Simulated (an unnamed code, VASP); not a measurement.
# Si (V_Si-V_Si) in two plane-wave programs, part 2 of 2

Wanted: the spread between two codes on one cell, functional and k mesh. The cell is taken from a series of runs on this material, whose earlier steps may have relaxed, scaled, displaced or heated it; both programs get it as it stands.

VASP 6.6.1 and the unnamed code.

So far: Set-up; the unnamed code: single point, HSE06.

In doubt: a hybrid run on one k-point (step 2), which bears on gaps, levels and energies.

## Step 3: VASP: single point, HSE06

Level of this step: HSE06, spin-polarised from a ferromagnetic start; plane waves and PAW (Si) (VASP).

The same cell, functional, mesh and smearing now go to VASP, with its own data sets.

Lines of VASP's logs that name or quote its potential files are left out.

The run reads the wave functions of an earlier VASP run, which isn't shown here.

INCAR reads:

```
SYSTEM = Si
PREC = Accurate
ENCUT = 400
EDIFF = 1E-06
NELM = 100
ISMEAR = -1
SIGMA = 0.01
LREAL = Auto
ALGO = Normal
LHFCALC = .TRUE.
AEXX = 0.25
GGA = PE
HFSCREEN = 0.208
LASPH = .TRUE.
NBANDS = 167
ISPIN = 2
MAGMOM = -0 0 0 -0 -0 0.01 0.01 0 0.01 -0 -0 0.1 -0 -0 -0 0.01 -0 0.01 0 0 0 0.1 0.01 0 0 0.1 0.01 0.01 -0 0.01 0 0.01 0.01 -0 0 0 0.1 0 0.01 0 0.1 0 0.01 0.01 0.01 -0 0 0 -0 -0 -0 -0 -0 -0 -0 0.01 0.01 -0 0.1 0 0 0.01
PRECFOCK = Fast
LORBIT = 11
LWAVE = .FALSE.
LCHARG = .FALSE.
ISIF = 2
NUPDOWN = 2
```

POSCAR reads:

```
Si
1.0
   10.8655792000      0.0000000000      0.0000000000
    0.0000000000     10.8655792000      0.0000000000
    0.0000000000      0.0000000000     10.8655792000
Si
62
Direct
    0.9995356849      0.9997281590      0.9997991073
    0.0005958539      0.2505335278      0.2514216465
    0.2503404744      0.0008050618      0.2514004661
    0.2490819340      0.2492725923      0.0009310468
    0.1243974798      0.1246076512      0.1259523900
    0.1279340751      0.3756619713      0.3785887556
    0.3754992549      0.1280897548      0.3785574791
    0.3747885290      0.3749774691      0.1245321800
    0.9999395599      0.0001309111      0.4998743460
    0.9984270777      0.2492840235      0.7502446391
    0.2490887043      0.9985978564      0.7502695389
    0.2513328687      0.2514588654      0.5065252586
    0.1250422086      0.1252105419      0.6262546489
    0.1250564549      0.3732830886      0.8742948931
    0.3730894284      0.1252584686      0.8742802452
    0.9999460110      0.4996515324      0.9993792796
    0.0011463469      0.7503113458      0.2492105662
    0.2537877012      0.4992491288      0.2527372889
    0.2503452913      0.7481064035      0.9987194594
    0.1266201643      0.6243795550      0.1254188211
    0.1266157732      0.8741119599      0.3751352569
    0.3817364970      0.6234234665      0.3761238389
    0.3750908640      0.8747930675      0.1247253678
    0.9997400072      0.4999373623      0.4995983787
    0.0005998737      0.7481074380      0.7490011626
    0.2513840784      0.4929597981      0.7480189793
    0.2537744523      0.7468099876      0.5002803289
    0.1279436989      0.6209397607      0.6238728232
    0.1244041108      0.8735712779      0.8749307370
    0.3755002977      0.6209563089      0.8714221554
    0.3747867991      0.8750001404      0.6245569141
    0.4994665792      0.0001565247      0.9993623922
    0.4990754798      0.2539729485      0.2527237311
    0.7501219561      0.0013313814      0.2492183395
    0.7479078259      0.2505315334      0.9986904271
    0.6242059101      0.1268042072      0.1254078580
    0.6232324654      0.3819396934      0.3761200370
    0.8739027792      0.1268093829      0.3751557816
    0.8745790257      0.3752750681      0.1247276996
    0.4997667442      0.9999150398      0.4995921168
    0.4925833567      0.2516693219      0.7478768277
    0.7479033880      0.0008394910      0.7489825237
    0.7465958258      0.2539734066      0.5002905355
    0.6206956922      0.1281729609      0.6238809997
    0.6207100292      0.3756475574      0.8713724813
    0.8733989240      0.1246038931      0.8749169584
    0.8748027993      0.3749796552      0.6245584164
    0.4997685347      0.4999411660      0.9996157115
    0.5014402479      0.7496954067      0.2498435972
    0.7495078215      0.5016466167      0.2498384393
    0.7501159744      0.7503209333      0.9981945269
    0.6254476647      0.6256459076      0.1232274136
    0.6254555417      0.8763008959      0.3738956255
    0.8761350612      0.6256341992      0.3738934579
    0.8749925882      0.8751854299      0.1243438063
    0.4990762377      0.7467910581      0.7455406440
    0.7465846631      0.4992479889      0.7455543377
    0.7494938841      0.7496659557      0.4978896524
    0.6231775054      0.6233579446      0.6175412663
    0.6242026713      0.8741172365      0.8727042149
    0.8738982211      0.6243808539      0.8727196301
    0.8745717341      0.8747823981      0.6242499840
```

KPOINTS reads:

```
Automatic mesh
0
Gamma
1 1 1
0 0 0
```

PAW data sets: Si (PBE family, release 64).

Run with:

```sh
> export OMP_NUM_THREADS=3
> mpirun -np 1 vasp_gam
```

Numbers of over 12 decimals in the logs are rounded to 6 here.

The log of the run:

```text
[banner, memory and clock lines left out]
running    1 mpi-ranks, on    1 nodes
[...]
Offloading initialized ...    1 GPUs detected
[...]
LDA part: xc-table for (Slater+PW92), standard interpolation
 found WAVECAR, reading the header
 POSCAR, INCAR and KPOINTS ok, starting setup
[...]
reading WAVECAR
 the WAVECAR file was read successfully
 initial charge from wavefunction
 entering main loop
       N       E                     dE             d eps       ncg     rms          rms(c)
DAV:   1    -0.378393435884E+03   -0.37839E+03   -0.11870E+01   682   0.750E+00    0.191E+01
DAV:   2    -0.378486625502E+03   -0.93190E-01   -0.29784E-01   793   0.113E+00    0.124E+01
DAV:   3    -0.378474160053E+03    0.12465E-01   -0.15929E-02   769   0.219E-01    0.737E+00
DAV:   4    -0.378468436221E+03    0.57238E-02   -0.29625E-03   738   0.943E-02    0.426E+00
[...]
DAV:   9    -0.378465299961E+03    0.20123E-04   -0.11091E-05   730   0.618E-03    0.253E-01
DAV:  10    -0.378465296169E+03    0.37921E-05   -0.39875E-06   626   0.373E-03    0.145E-01
DAV:  11    -0.378465296759E+03   -0.59067E-06   -0.17023E-06   466   0.249E-03
   1 F= -.37846530E+03 E0= -.37846530E+03  d E =-.137164E-11  mag=     2.0000
```

OUTCAR, selected parts (step 3):

```text
  FREE ENERGIE OF THE ION-ELECTRON SYSTEM (eV)
  ---------------------------------------------------
  free  energy   TOTEN  =      -378.4652967592 eV

  energy  without entropy=     -378.4652967592  energy(sigma->0) =     -378.46529676

 magnetization (x)
# of ion       s       p       d       tot
------------------------------------------
    1       -0.000  -0.002   0.000  -0.002
    2        0.001   0.002   0.000   0.003
    3        0.001   0.002   0.000   0.003
    4       -0.000  -0.000   0.000  -0.000
    5       -0.000  -0.002   0.000  -0.002
    6        0.000   0.007   0.000   0.007
    7        0.000   0.007   0.000   0.007
    8       -0.000   0.000   0.000   0.000
    9        0.001   0.009   0.000   0.010
   10       -0.000  -0.000   0.000  -0.000
   11       -0.000  -0.000   0.000  -0.000
   12        0.028   0.073   0.000   0.100
   13        0.001  -0.003   0.000  -0.002
[...]
--------------------------------------------------
tot          0.190   0.560   0.000   0.750

[... 1 further part left out ...]
```

The run ends at a pressure of -0.40 GPa, with forces up to 0.083 eV/Å.

## Step 4: Comparison

Known differences besides the potentials themselves: exact exchange at q = 0 is treated differently, which shows on coarse meshes; VASP keeps PBE cores, the unnamed code makes them for the functional; the cutoff is 420 eV in the unnamed code and 400 eV in VASP (PREC = Accurate, projectors in real space); VASP takes a coarser grid for exact exchange (PRECFOCK = Fast); site moments are counted in spheres of each program's own size. Total energies have different zeros and are not compared.

The two programs side by side:

```tsv
quantity	unnamed code	VASP	difference
total moment, fixed by the input (μB)	2.00	2.00	0.00
moment on Si12 (μB)	0.10	0.10	0.00
moment on Si22 (μB)	0.10	0.10	0.00
moment on Si26 (μB)	0.10	0.10	0.00
moment on Si37 (μB)	0.10	0.10	0.00
moment on Si59 (μB)	0.10	0.10	0.00
moment on Si41 (μB)	0.10	0.10	0.00
```

Forces on 10 of the 62 atoms, those with the largest forces and the largest differences (eV/Å; atoms numbered as in POSCAR):

```tsv
atom	unnamed code x, y, z	VASP x, y, z
Si6	0.061, -0.016, -0.055	0.061, -0.014, -0.055
Si7	-0.016, 0.061, -0.055	-0.014, 0.061, -0.055
Si18	-0.055, 0.015, 0.060	-0.055, 0.013, 0.060
Si22	0.020, 0.006, -0.006	0.005, 0.022, -0.022
Si26	-0.008, -0.020, 0.007	-0.023, -0.004, 0.022
Si27	-0.055, -0.061, -0.015	-0.055, -0.061, -0.013
Si28	0.061, 0.054, 0.016	0.061, 0.054, 0.014
Si30	-0.016, 0.054, -0.061	-0.013, 0.055, -0.060
Si37	0.007, 0.021, -0.006	0.022, 0.006, -0.022
Si44	0.054, 0.061, 0.016	0.054, 0.060, 0.013
```

The forces differ by 5.0 meV/Å r.m.s., which is 17.4 % of the r.m.s. force of 0.029 eV/Å (both taken over all components).

## Step 5: What came out

```yaml
difference_in_moment_on_si59_single_point_hse06: -0.0040 μB
```

The difference in moment on Si59 is -0.0040 μB (single point, HSE06). Such differences can come from data sets, numerical settings and the points named under the comparisons, not from the functional's error against experiment.

[Lines on the potential files, build, host, timing and source positions are cut from VASP's logs without a mark.]

[Logs are printed without paths, hosts, clocks, repeated set-up lines and the standing remarks that a program may print on its own settings, such as how far it seeks lower states.]

[Hosts, paths, dates, database ids (printed as entryN), source tags and the programs' standing remarks are cut or masked in the printed files.]

[VASP runs that did not converge can be left out without a line of their own.]
